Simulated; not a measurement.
## Relaxing yttrium (dhcp)

Level of theory: DFT, BLYP, plane waves (420 eV) with PAW, scalar-relativistic. The PAW files were generated under PBE, with cores re-solved for the functional.

k-point mesh 10×10×3, Fermi-Dirac smearing 0.1 eV, no spin polarisation. Cell and atoms relax.

Starting structure:

```xyz
4
Lattice="3.6008 0.0000 0.0000 -1.8004 3.1183 0.0000 0.0000 0.0000 11.7601" Properties=species:S:1:pos:R:3 pbc="T T T"
Y     0.0000    0.0000    0.0000
Y     0.0000    0.0000    5.8800
Y     0.0000    2.0789    2.9400
Y     1.8004    1.0394    8.8200
```

Question: What cell does the relaxation end in?

Answer: P6_3/mmc with a = 3.640 Å, c = 11.679 Å (c/a = 3.209); 33.49 Å³ per atom against 33.01 at the start (1.5 %).

Question: How much energy does the relaxation gain?

Answer: 2.0 meV per atom.

Timing: the BLYP relaxation behind this (4 atoms in its input) took 6.8 s (wall time) on 2 threads of Intel Xeon 6975P-C (Granite Rapids). The host was shared, and the program was a development build.
